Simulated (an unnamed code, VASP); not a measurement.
Two plane-wave programs on Ag

```xyz
1
Lattice="1.4500 0.8372 2.3677 -1.4500 0.8372 2.3677 0.0000 -1.6743 2.3677" Properties=species:S:1:pos:R:3 pbc="T T T"
Ag    0.0000    0.0000    0.0000
```

Alike in both runs: functional r2SCAN; k mesh 9 × 9 × 9; occupations gaussian, width 0.1 eV; no spin polarisation.

The unnamed code relaxed the structure, and its values are those at the end. VASP's run is a single point on that final structure, the one shown.

|  | VASP | unnamed code |
| --- | --- | --- |
| version | VASP 6.6.1 | unnamed code |
| potentials or method | VASP PAW PBE potentials, release 64 (Ag) | scalar-relativistic, plane waves, PAW |
| plane-wave cutoff (eV) | 520 | 500 |
| valence electrons in the cell | 11 | 19 |

```csv
,VASP,unnamed code,unnamed code less VASP
gap on the k mesh at the Fermi level (eV),none,none,-
pressure (GPa),0.1,0.0,-0.14
```

A gap of «none» marks a metal or a gap that the smearing closes. The two sets of potentials don't hold the same shells in valence.

Caveats: the PAW data sets were made with another functional, which shifts forces and pressure a little (VASP).
